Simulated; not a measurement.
**Structure search for La₄Hf₂O**

All numbers below come from DFT PBE, scalar-relativistic, plane waves, PAW. Settings: cutoff 420 eV, Γ-centred meshes spaced at most about 0.3 Å⁻¹, and about 0.25 Å⁻¹ or finer for metals (2π included), Gaussian smearing. No spin polarisation.

Energies over the elements count from the elements' standard structures at the same level (O₂ as a molecule), with no fitted energy shifts.

Temperature and zero-point effects are left out. The comparison covers the computed candidates alone. Spin–orbit coupling, which can matter for Hf, is left out.

Invented guesses were relaxed alike, and ends that match in structure were merged. ΔE counts from the first row. Coordination counts Hf or La atoms around O (for each partner element, those within 1.25 times its shortest distance or 1.15 times the sum of covalent radii, where it is the nearest in units of that sum or under 1.3; a plus sign parts groups by distance over the sum of covalent radii).

```
#                         reached from  type and space group  atoms  Å³/atom  coordination  ΔE (meV/atom)  gap on mesh (eV)
1  a cell proposed by chemical analogy      P4/mmm (No. 123)      7     26.8         O 4+2              0              0.00
2  a cell proposed by chemical analogy        R-3m (No. 166)      7     27.3           O 6             16              0.00
3  a cell proposed by chemical analogy       P-3m1 (No. 164)      7     27.1           O 6             38              0.00
4                  Cu2WS4 type (I-42m)       I-42m (No. 121)      7     30.9           O 4             69              0.00
```

The lowest: Space group P4/mmm (No. 123), tetragonal, a = 3.500 Å, c = 15.313 Å. Around La on a site of symmetry 4mm lie 1 O at 2.92 Å, 4 Hf at 3.43 Å, 4 La at 3.50 Å and 4 La at 3.83 Å; La on a site of symmetry 4/mmm has 4 O at 2.47 Å, 4 La at 3.50 Å and 8 La at 3.83 Å; La on a second site of symmetry 4/mmm is surrounded by 8 Hf at 3.42 Å and 4 La at 3.50 Å; Hf is surrounded by 8 La at 3.42–3.43 Å and 4 Hf at 3.50 Å; O is surrounded by 4 La at 2.47 Å and 2 La at 2.92 Å. Its energy over the elements is −0.60 eV/atom. Whether it is stable depends on the other phases of the system, which aren't compared here. An observed structure of this formula, if there is one, may be missing.

```
La Hf O
1.0
     3.49986    0.00000    0.00000
     0.00000    3.49986    0.00000
     0.00000    0.00000   15.31311
La Hf O
4 2 1
Cartesian
  1.7499 1.7499 2.9224
  1.7499 1.7499 12.3907
  0.0000 0.0000 0.0000
  1.7499 1.7499 7.6566
  0.0000 0.0000 10.0153
  0.0000 0.0000 5.2978
  1.7499 1.7499 0.0000
```

The second: Space group R-3m (No. 166), trigonal, a = 3.525 Å, c = 53.327 Å. La on its first site is surrounded by 3 O at 2.54 Å, 9 La at 3.53–3.65 Å and 3 La at 4.03 Å; around La on its second site lie 3 Hf at 3.40 Å, 6 La at 3.53 Å and 3 La at 4.03 Å; Hf has 3 Hf at 3.10 Å, 3 La at 3.40 Å and 6 Hf at 3.53 Å; O is surrounded by 6 La at 2.54 Å. Counting Hf or La atoms around O, the first has O 4+2 and the second has O 6. Cells relaxed within their symmetry can be saddle points.

```cif
data_structure
_symmetry_space_group_name_H-M 'P 1'
_symmetry_Int_Tables_number 1
_cell_length_a 17.8918
_cell_length_b 17.8918
_cell_length_c 17.8918
_cell_angle_alpha 11.307
_cell_angle_beta 11.307
_cell_angle_gamma 11.307
_cell_volume 191.29
loop_
_atom_site_label
_atom_site_type_symbol
_atom_site_fract_x
_atom_site_fract_y
_atom_site_fract_z
_atom_site_occupancy
La1 La 0.63830 0.63830 0.63830 1
La2 La 0.36170 0.36170 0.36170 1
La3 La 0.90644 0.90644 0.90644 1
La4 La 0.09356 0.09356 0.09356 1
Hf1 Hf 0.18861 0.18861 0.18861 1
Hf2 Hf 0.81139 0.81139 0.81139 1
O1 O 0.00000 0.00000 0.00000 1
```

Some structure types and database cells were kept out of the candidates from the start, so a known form may be missing.
